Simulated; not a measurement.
## What a trial cell of V2Se relaxes into

These are results of DFT PBE, scalar-relativistic, plane waves, PAW, not measurements. Cutoff 420 eV, Γ-centred k mesh, Gaussian smearing, no spin polarisation in the final step.

V2Se was placed on the CaC2 structure type (I4/mmm, No. 139), with Se in place of Ca, V in place of C, at a guessed volume.

```
CELL_PARAMETERS angstrom
-2.02760 2.02760 3.32548
2.02760 -2.02760 3.32548
2.02760 2.02760 -3.32548
ATOMIC_POSITIONS crystal
V 0.59300 0.59300 0.00000
V 0.40700 0.40700 0.00000
Se 0.00000 0.00000 0.00000
```

Steps on the 6×6×6 mesh (3 atoms). 12 of 16 steps are shown, and the free energy counts from the last. Trial steps that were taken back and renewals of the plane-wave basis can be among the rows.

| step | ΔF (meV/atom) | V (Å³/atom) | P (GPa) | largest force component (eV/Å) |
| --- | --- | --- | --- | --- |
| 1 | 7328.6 | 18.23 | 191.88 | 158.190 |
| 2 | 823.3 | 18.54 | 5.57 | 3.450 |
| 4 | 667.2 | 16.85 | 4.95 | 3.170 |
| 5 | 570.6 | 15.66 | 7.84 | 3.329 |
| 6 | 497.3 | 15.42 | 7.09 | 3.009 |
| 8 | 316.5 | 13.93 | 11.36 | 2.968 |
| 9 | 52.6 | 14.32 | -3.33 | 0.740 |
| 11 | 12.3 | 14.28 | -0.88 | 0.005 |
| 12 | 10.7 | 14.18 | 0.01 | 0.010 |
| 13 | 1.4 | 14.18 | -0.23 | 0.010 |
| 15 | 0.0 | 14.17 | -0.09 | 0.032 |
| 16 | 0.0 | 14.17 | -0.09 | 0.032 |

A final relaxation ran on a 20×20×20 mesh. The relaxed crystal, I4/mmm (No. 139):

```cif
data_structure
_symmetry_space_group_name_H-M 'I4/mmm'
_symmetry_Int_Tables_number 139
_cell_length_a 3.2379
_cell_length_b 3.2379
_cell_length_c 8.1405
_cell_angle_alpha 90.000
_cell_angle_beta 90.000
_cell_angle_gamma 90.000
_cell_volume 85.34
loop_
_atom_site_label
_atom_site_type_symbol
_atom_site_symmetry_multiplicity
_atom_site_Wyckoff_symbol
_atom_site_fract_x
_atom_site_fract_y
_atom_site_fract_z
_atom_site_occupancy
V1 V 4 e 0.50000 0.50000 0.17606 1
Se1 Se 2 a 0.00000 0.00000 0.00000 1
```

```yaml
Volume_per_atom: 14.22 Å³
Density: 7.04 g/cm³
Energy_over_the_elements: -0.11 eV/atom
Gap_on_the_20×20×20_mesh: 0 eV (a metal)
```

Formation energies are uncorrected and refer to the elements' standard structures at the same level.

The final run used a 20×20×20 mesh on its 3-atom cell and 0.10 eV smearing. For metals, differences of a few meV/atom aren't resolved.

A structure relaxed within its symmetry needn't be a true minimum.

Cost: 3 runs of about 4.9 core-minutes in all, on Arm Neoverse V2 (shared hosts).